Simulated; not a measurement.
The calculation used an electronic-structure code, DFT PBE, scalar-relativistic, plane waves, PAW. All cells share a 420 eV cutoff and Γ-centred k meshes spaced at most about 0.3 Å⁻¹ (about 0.25 or finer for metals, 2π included). Spin is collinear in cells that carry moments; the others ran without spin or lost their moments.

These are static total energies at zero pressure.

Compare these two cells of Na₄AgS₃, each relaxed at this level.

A. (no moments)

```xyz
8
Lattice="4.9924 0.0000 0.0000 0.0000 4.9924 0.0000 0.0000 0.0000 9.9715" Properties=species:S:1:pos:R:3 pbc="T T T"
Na    2.4962    0.0000    1.6165
Na    0.0000    2.4962    8.3549
Na    0.0000    2.4962    1.6165
Na    2.4962    0.0000    8.3549
Ag    2.4962    2.4962    4.9857
S     2.4962    2.4962    7.2876
S     2.4962    2.4962    2.6839
S     0.0000    0.0000    0.0000
```

B. (parallel moments up to 0.3 μB)

```xyz
8
Lattice="2.2788 1.3157 9.4315 -2.2788 1.3157 9.4315 0.0000 -2.6314 9.4315" Properties=species:S:1:pos:R:3 pbc="T T T"
Na    0.0000    0.0000    3.7490
Na    0.0000    0.0000   17.0266
Na    0.0000    0.0000   24.5456
Na    0.0000    0.0000   11.2680
Ag    0.0000    0.0000    0.0000
S     0.0000    0.0000   14.1473
S     0.0000    0.0000   20.1171
S     0.0000    0.0000    8.1774
```

**Question.** Which would you expect to be lower, and how large is the difference?

**Answer.** A is lower, by 41 meV/atom. A has space group P4/mmm (No. 123), 31.1 Å³/atom and no gap on its mesh; B has space group R-3m (No. 166), 21.2 Å³/atom and no gap. Counting S atoms around Ag and Na (those within 1.25 times the shortest such distance or 1.15 times the sum of covalent radii; a plus sign parts nearer from farther groups; a slash parts the counts of unlike sites), A has Na 2+2, Ag 2 and B has Na 3/5, Ag 6. Their magnetic states differ too. The lower one is the more open, so pressure narrows the difference. Both come from invented guesses.

In P4/mmm an odd number of electrons in the primitive cell allows no gap without spin; a larger cell or a magnetic state could open one. A magnetic state wasn't ruled out in cells without spin, among them P4/mmm. The magnetic state reached may not be the lowest. Cells relaxed within their symmetry can be saddle points. Some types were kept out of the candidates beforehand, so the set may lack a known form.
